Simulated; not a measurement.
## Infrared modes and screening in PbSnO3 (cubic perovskite)

Perturbation theory with PBEsol on the PBEsol cell, ground state and force constants on a 6×6×6 mesh. All values are calculated for a non-magnetic cell, which may be hypothetical.

The symmetry is Pm-3m (No. 221, cubic); conventional cell a = 4.072 Å, 13.51 Å³ an atom. Pb is surrounded by 12 O at 2.88 Å; Sn is surrounded by 6 O at 2.04 Å; O is surrounded by 2 Sn at 2.04 Å and 4 Pb at 2.88 Å.

```yaml
crystal:
  lattice:
    - [4.07240, 0.00000, 0.00000]
    - [0.00000, 4.07240, 0.00000]
    - [0.00000, 0.00000, 4.07240]
  atoms:
    - { symbol: Pb, position: [0.00000, 0.00000, 0.00000] }
    - { symbol: Sn, position: [0.50000, 0.50000, 0.50000] }
    - { symbol: O, position: [0.50000, 0.50000, 0.00000] }
    - { symbol: O, position: [0.50000, 0.00000, 0.50000] }
    - { symbol: O, position: [0.00000, 0.50000, 0.50000] }
```

Optical modes without the longitudinal term (negative means imaginary):
```json
{"ω (cm⁻¹)": "-114", "degeneracy": "3", "IR intensity, summed over the level ((D/Å)²/amu)": "52.09"}
{"ω (cm⁻¹)": "142", "degeneracy": "3", "IR intensity, summed over the level ((D/Å)²/amu)": "0.00"}
{"ω (cm⁻¹)": "177", "degeneracy": "3", "IR intensity, summed over the level ((D/Å)²/amu)": "27.00"}
{"ω (cm⁻¹)": "673", "degeneracy": "3", "IR intensity, summed over the level ((D/Å)²/amu)": "38.29"}
```

One optical level at Γ is imaginary (114i cm⁻¹, printed negative): the cell isn't a minimum and would distort. The program warns that the force constants, and all that is formed from them, aren't settled on this k mesh. Of the real levels 2 are infrared active, the strongest at 673 cm⁻¹.

The clamped-ion dielectric constant comes out as 6.32 in all directions. Born charges, averaged over directions: Pb +3.95, Sn +4.36, O -2.77 e.

For comparison, on the r2SCAN cell the mean ε∞ is 5.61 with r2SCAN (ground state on 6×6×6; least gap 2.22 eV), 6.18 with PBE (ground state on 6×6×6; least gap 1.48 eV).

Spin-orbit coupling is left out; in compounds of Pb, Bi, Tl or Hg it can lower a gap by up to about 1 eV, split its edges or invert the bands.

Timing: 8 timed runs behind this took 3 to 83 s of wall time each (median 15 s), on 2 threads of AMD EPYC 7R13 (Zen 3). For example: PBE band structure (5 atoms), 3 s; r2SCAN single point (5 atoms), 5.4 s; PBEsol relaxation (5 atoms), 13 s; PBE relaxation (5 atoms), 14 s; r2SCAN relaxation (5 atoms), 17 s; PBEsol phonon run, 83 s. Launch command: `dft run input.yaml --threads 2 --pin off --max-ram 29491MiB --backend cpu --events-out ev --progress --plain --runs-dir out`. Each time covers all that its run computed. The hosts were shared with other jobs. The program was a development build.
